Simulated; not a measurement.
**InP3 at a changed volume: ¹¹⁵In nuclear quadrupole resonance**

Cell: a structure deposited in the COD, relaxed with PBE at fixed cell and then changed (volume scaled by 0.98, ions relaxed).

```yaml
crystal:
  lattice:
    - [3.69950, 2.13591, 3.27289]
    - [-3.69950, 2.13591, 3.27289]
    - [0.00000, -4.27182, 3.27289]
  atoms:
    - { symbol: In, position: [0.27404, 0.27404, 0.27404] }
    - { symbol: In, position: [0.72596, 0.72596, 0.72596] }
    - { symbol: P, position: [0.79426, 0.24198, 0.79426] }
    - { symbol: P, position: [0.79426, 0.79426, 0.24198] }
    - { symbol: P, position: [0.24198, 0.79426, 0.79426] }
    - { symbol: P, position: [0.20574, 0.75802, 0.20574] }
    - { symbol: P, position: [0.75802, 0.20574, 0.20574] }
    - { symbol: P, position: [0.20574, 0.20574, 0.75802] }
```

Atoms are numbered from 1 in the order listed; like atoms form one site, named after its first atom.

Computed with an electronic-structure code: DFT, PBE, plane waves and PAW, scalar-relativistic, 420 eV cutoff, Γ-centred 9×9×9 k-points, Fermi–Dirac smearing 0.05 eV.

¹¹⁵In: I = 9/2, Q = 772.0 mb (year-2017 value). Static lattice, zero field.

**Question.** Predict the zero-field ¹¹⁵In lines of each site.

**Answer.** For I = 9/2 and η = 0 the lines are |C_Q|/24 times 1, 2, 3 and 4; η shifts the lowest up most.

```tsv
site	atoms	V_zz (10²¹ V/m²)	C_Q (MHz)	η	line frequencies (MHz)
In	1, 2	5.85	109	0.00	4.55, 9.10, 13.6, 18.2
```

**Question.** And for ¹¹³In (I = 9/2, Q = 761.0 mb) on In?

**Answer.** C_Q scales with Q to 108 MHz, with lines at 4.48, 8.97, 13.4, 17.9 MHz.

An axis of threefold or higher order runs through In, so V_zz lies along it and η is zero.

With no gap above 0.1 eV, as in a metal, the gradients can converge slowly in k. Without spin–orbit coupling (the program notes it for In) the gradients can shift by some per cent, and by up to a factor of two, as the program warns.

The relaxation (3 steps) took 50 s of wall time (50 s of CPU time) and 0.71 GiB at its peak, on 1 thread of Intel Xeon Platinum 8488C (Sapphire Rapids) (x86_64; 16 cores open to the job, memory cap 3.0 GiB, no GPU), a shared host with a load of 0.3 a core.
